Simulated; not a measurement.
## 17O NMR of the central transition in SiO2

Cell: a refined structure from the COD, ions relaxed with PBE at fixed cell.

Space group P3_221 (No. 154); a = 4.9164, c = 5.4084 Å, γ = 120.00°.

| site | Wyckoff | site symmetry | x | y | z |
| --- | --- | --- | --- | --- | --- |
| Si | 3a | .2. | 0.4659 | 0.0000 | 0.6667 |
| O | 6c | 1 | 0.4102 | 0.2742 | 0.7794 |

One atom of each set is listed.

The numbers come from a DFT calculation (PBEsol, plane waves and PAW, scalar-relativistic, 420 eV cutoff, Γ-centred 7×7×6 k-points, Fermi–Dirac smearing 0.02 eV).

17O has I = 5/2 and Q = -25.58 mb (Pyykkö 2018); at 9.4 T its Larmor frequency is ν₀ = 54.3 MHz. Only the quadrupole interaction is simulated: positions count from each site's isotropic chemical shift, and J coupling is left out, as are shift anisotropy and dipolar coupling, which fast spinning averages.

Simulated pattern of one O site (fast magic-angle spinning, Gaussian broadening 0.2 kHz):

offset (kHz), height and a bar:
```
   -9.385          0 
   -9.089          1 
   -8.793          7 ##
   -8.497          7 ##
   -8.202          7 ##
   -7.906          8 ##
   -7.610          8 ##
   -7.314          8 ##
   -7.018          8 ###
   -6.723          9 ###
   -6.427         11 ###
   -6.131         35 ###########
   -5.835         45 #############
   -5.540         55 ################
   -5.244         86 ##########################
   -4.948         78 #######################
   -4.652         62 ##################
   -4.357         56 #################
   -4.061         54 ################
   -3.765         53 ################
   -3.469         53 ################
   -3.173         55 ################
   -2.878         58 #################
   -2.582         63 ###################
   -2.286         75 #######################
   -1.990        100 ##############################
   -1.695         78 #######################
   -1.399         63 ###################
   -1.103         56 #################
   -0.807         39 ############
   -0.511          2 #
   -0.216          0
```

**Question.** Which |C_Q| and η does the pattern imply?

**Answer.** The pattern spans 8.26 kHz before broadening and its centre of gravity is at -3.63 kHz, which fixes P_Q; the places of the horns and steps fix η. That gives P_Q = 5.73 MHz, |C_Q| = 5.67 MHz and η = 0.25. The sign of C_Q can't be read from the pattern.

At O V_zz runs parallel to the line that joins its two neighbours (within 1°).

Hardware: 4 threads of Intel Xeon Platinum 8259CL CPU @ 2.50GHz (Skylake/Cascade Lake) (x86_64; 16 cores open to the job, memory cap 8.0 GiB, no GPU), a shared host with a load of 0.7 a core. Wall time 5.1 s, CPU time 17 s, peak memory 0.52 GiB.
